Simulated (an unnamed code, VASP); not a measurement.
Given: the input of a run of VASP 6.6.1 on TiTe.

The input INCAR:

```
SYSTEM = TiTe
PREC     = Accurate       ! precision mode
ENCUT    = 600            ! plane-wave cutoff, eV
EDIFF    = 1E-7           ! SCF threshold, eV
ISMEAR   = -1             ! smearing method
SIGMA    = 0.05           ! smearing width, eV
LREAL    = .False.        ! projectors in reciprocal space
LASPH    = .True.         ! aspherical terms in the spheres
NELM     = 80             ! most SCF steps
ALGO     = Fast           ! electronic algorithm
ISIF     = 3              ! what is computed and relaxed
LWAVE    = .False.        ! write WAVECAR
LCHARG   = .False.        ! write CHGCAR
GGA      = PE             ! functional
IBRION   = 2              ! ionic algorithm
NSW      = 40             ! ionic steps
EDIFFG   = -0.02          ! ionic threshold
```

KPOINTS

```
Automatic mesh
0
Gamma
  6 6 6
  0 0 0
```

File POSCAR:

```
TiTe
1.0
    0.0000000000      3.0500668100      3.0500668100
    3.0500668100      0.0000000000      3.0500668100
    3.0500668100      3.0500668100      0.0000000000
Ti Te
1 1
Direct
    0.5000000000      0.5000000000      0.5000000000
    0.0000000000      0.0000000000      0.0000000000
```

Potentials or basis: VASP PAW PBE potentials, release 64 (Ti_sv, Te).

Run with:

```sh
$ cat potpaw_PBE.64/Ti_sv/POTCAR potpaw_PBE.64/Te/POTCAR > POTCAR
$ mpirun -np 1 vasp_std > vasp.out
```

Q: Set up the same calculation for the unnamed code. Potentials there: unnamed-code PAW.

A: As run (the cutoff follows the program's own potentials):

File input.yaml:

```yaml
crystal:
  lattice:
    - [0.0, 3.05006681, 3.05006681]
    - [3.05006681, 0.0, 3.05006681]
    - [3.05006681, 3.05006681, 0.0]
  atoms:
    - { symbol: Ti, position: [0.5, 0.5, 0.5] }
    - { symbol: Te, position: [0.0, 0.0, 0.0] }
hamiltonian:
  xc: pbe
  pseudopotentials: { kind: paw }
kpoints:
  mp_grid: { grid: [6, 6, 6] }
scf:
  occupations: { method: fermi_dirac, width: 0.05 }
output:
  forces: true
  stress: true
  eigenvalues: true
relax:
  f_tol: 0.01
  max_steps: 40
  cell: { stress_tol: 0.05 }
```

Potentials or basis: unnamed-code PAW.

Launch:

```bash
$ dft run input.yaml --threads 2 --pin off --max-ram 5632MiB --backend cpu --events-out ev --progress --plain --runs-dir out
```

Both were run:

|  | VASP | unnamed code | unnamed code less VASP |
| --- | --- | --- | --- |
| gap on the k mesh at the Fermi level, each at its own relaxed structure (eV) | none | none | - |
| relaxed volume (Å³/atom) | 22.60 | 22.60 | -0.001 |
| relaxed cell length with the largest relative difference (Å) | 3.998 | 3.998 | 0.0000 |
| energy change over the relaxation (meV/atom) | -238 | -238 | +0.6 |

A gap of «none» marks a metal or a gap that the smearing closes. The two sets of potentials don't hold the same shells in valence.

Caveats: the volume moved by over 15 %; the bands computed are all filled at some k points, so no gap is given (VASP); the plane-wave basis is chosen anew once the cell has moved, so the energies of steps on either side of that aren't comparable (unnamed code). Spin-orbit coupling is left out, which matters for the levels of Te.

How long it took:

|  | VASP | unnamed code |
| --- | --- | --- |
| wall time | not given | 5.2 s |
| run on | 1 core | 2 threads |
| processor | Intel Xeon 6975P-C (Granite Rapids) | Arm Neoverse V1 |
| launch command | `mpirun -np 1 vasp_std > vasp.out` | `dft run input.yaml --threads 2 --pin off --max-ram 5632MiB --backend cpu --events-out ev --progress --plain --runs-dir out` |

Each run was timed once on a shared host, so it is rough. The unnamed code's time covers its whole relaxation, of 6 steps. The unnamed code was a development build. These times show the scale of the cost.
